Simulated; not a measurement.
## Is this MgZnO₂ stable against decomposition?

These are results of DFT PBE, scalar-relativistic, plane waves, PAW, not measurements. All cells share a 420 eV cutoff and Γ-centred k meshes spaced at most about 0.3 Å⁻¹ (2π included). No spin polarisation.

The zero of energy is the elements' standard structures at the same level (O₂ as a molecule); no fitted shifts are applied.

All energies are static (0 K, no zero-point motion).

The competitors are the elements and 18 reference phases of this chemical system (from databases or known types, among them Mg15Zn, Mg2Zn, Mg2Zn11, Mg2ZnO3, Mg3Zn, Mg3ZnO4, Mg5Zn, MgO), relaxed at the same level; some compounds that the Crystallography Open Database lists (Mg21Zn25, Mg4Zn7) aren't among them, so the margin is a lower bound.

The candidate was reached from: Mg and Zn ordered on zinc blende sites.

```yaml
crystal:
  lattice:
    - [1.63441, 0.94363, 5.29853]
    - [-1.63441, 0.94363, 5.29853]
    - [0.00000, -1.88726, 5.29853]
  atoms:
    - { symbol: Mg, position: [0.50140, 0.50140, 0.50140] }
    - { symbol: Zn, position: [0.99913, 0.99913, 0.99913] }
    - { symbol: O, position: [0.87357, 0.87357, 0.87357] }
    - { symbol: O, position: [0.37590, 0.37590, 0.37590] }
```

The lowest competing mixture at this composition:

| phase | space group | source | share of atoms | ΔE_f (eV/atom) |
| --- | --- | --- | --- | --- |
| MgO | Fm-3m (No. 225) | Materials Project | 0.5000 | -2.685 |
| ZnO | P6_3mc (No. 186) | Materials Project | 0.5000 | -1.424 |

Question: What are the hull's energy here, the candidate's formation energy and its margin?

Answer: The hull lies at -2.054 eV/atom, the weighted sum of the last column. The candidate has -2.012 eV/atom, which is at least 42 meV/atom above it (43 meV/atom from unrounded values). The candidate matches no cell in the subsets of the Crystallography Open Database and the Materials Project at hand. Checks: no imaginary mode at Γ (other wave vectors untested).
